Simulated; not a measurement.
**NiSO: reading a single point**

```
S Ni O
1.0
     3.44513   -0.02548   -0.01664
    -0.02548    3.32278   -0.03965
    -0.03042   -0.07251    6.21306
S Ni O
2 2 2
Direct
  0.24695 0.24690 0.16763
  0.73255 0.74379 0.82360
  0.25657 0.26091 0.63790
  0.75301 0.73230 0.36872
  0.74897 0.24111 0.00586
  0.24386 0.73662 0.00410
```

Single point with PBE, collinear spin. Cutoff 420 eV, PAW datasets, 5×5×3 (shifted by 0, 0, 0.5 steps) k mesh, fermi-dirac filling (width 0.1 eV).

The state carries no moments; the state need not be the lowest.

Task: Is there a gap?

Result: It is a metal, with about 2.6 states/eV a cell as the mean within 0.25 eV of the Fermi level, mostly Ni d (52 %), S p (19 %) and O p (15 %).

Task: Is it stable against the elements?

Result: 0.97 eV an atom against the elements' usual phases (free molecules for gases, crystals otherwise, with no correction for O₂ or N₂), so at this geometry it isn't bound against them. Relaxing would lower it.

Task: Is the cell too large or too small?

Result: The pressure is 3.4 GPa (compression positive), so with the atoms held at these fractions the cell would first expand; the forces are large, so a full relaxation may end otherwise. The principal stresses 2.1, 3.0, 4.9 GPa differ, so its shape would change too.

Task: Which atom feels the largest force, and which way?

Result: The largest is on S2: 4.44 eV/Å, components (-0.63, 0.06, -4.39). It makes 123° with the line to a nearest neighbour, O5 at 1.98 Å.

Task: How is the charge shared?

Result: Bader charges in e: Ni +0.23 to +0.27, S +0.39 to +0.57, O -0.73. In the mean S gives up most and O takes most.

Origin: a cell with some sites substituted, so it need not be a known compound. Caveats: the input typed no starting moments; the k mesh is coarse if the cell is a metal; atoms or cell far from equilibrium.

Cost: the run behind this (6 atoms in its input) took 60 s (wall time) on one thread (processor not recorded). The program was a development build.
